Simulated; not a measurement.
# Structure relaxation of PRu

Method: DFT PBE, scalar-relativistic, plane waves, PAW. Cutoff 420 eV, Γ-centred k mesh, Gaussian smearing, no spin polarisation in the final step.

PRu was placed on the rock salt structure type (Fm-3m, No. 225), with P in place of Na, Ru in place of Cl, at a guessed volume.

```xyz
2
Lattice="0.0000 2.3884 2.3884 2.3884 0.0000 2.3884 2.3884 2.3884 0.0000" Properties=species:S:1:pos:R:3 pbc="T T T"
P     0.0000    0.0000    0.0000
Ru    2.3884    2.3884    2.3884
```

Cell and atoms relax at zero pressure; the relaxation can't lower the symmetry of the start. After a coarse first stage the cell is made exact in the group found at 0.06 Å.

Energies over the elements count from the elements' standard structures at the same level, with no empirical corrections.

(1) Describe the relaxed structure.

(2) What are its volume, energy, density and gap?

Answers

(1) It keeps Fm-3m (No. 225). The result has the rock salt structure. Conventional cell: a = 4.871 Å. Around P lie 6 Ru at 2.44 Å; Ru is coordinated by 6 P at 2.44 Å.

```
P Ru
1.0
     0.00000    2.43558    2.43558
     2.43558    0.00000    2.43558
     2.43558    2.43558    0.00000
P Ru
1 1
Direct
  0.00000 0.00000 0.00000
  0.50000 0.50000 0.50000
```

(2) The volume per atom is 14.45 Å³. The density is 7.59 g/cm³. The energy over the elements is 0.11 eV/atom and the gap on the 20×20×20 mesh is 0 eV (a metal).

The final run used a 20×20×20 mesh on its 2-atom cell and 0.10 eV smearing. For metals, differences of a few meV/atom aren't resolved. A structure relaxed within its symmetry needn't be a true minimum.

Run times: 5 timed runs behind this (inputs of 2 to 4 atoms) needed 0.72 to 21 s of wall time each (median 5.1 s), on 1 to 4 threads of Arm Neoverse V1 (where recorded). Among them: PBE single point, 0.72 s on one thread; PBE cell relaxation (2 runs), 2.9 to 21 s each on one thread. Each time covers all that its run computed. Some hosts were shared, and the program was a development build.
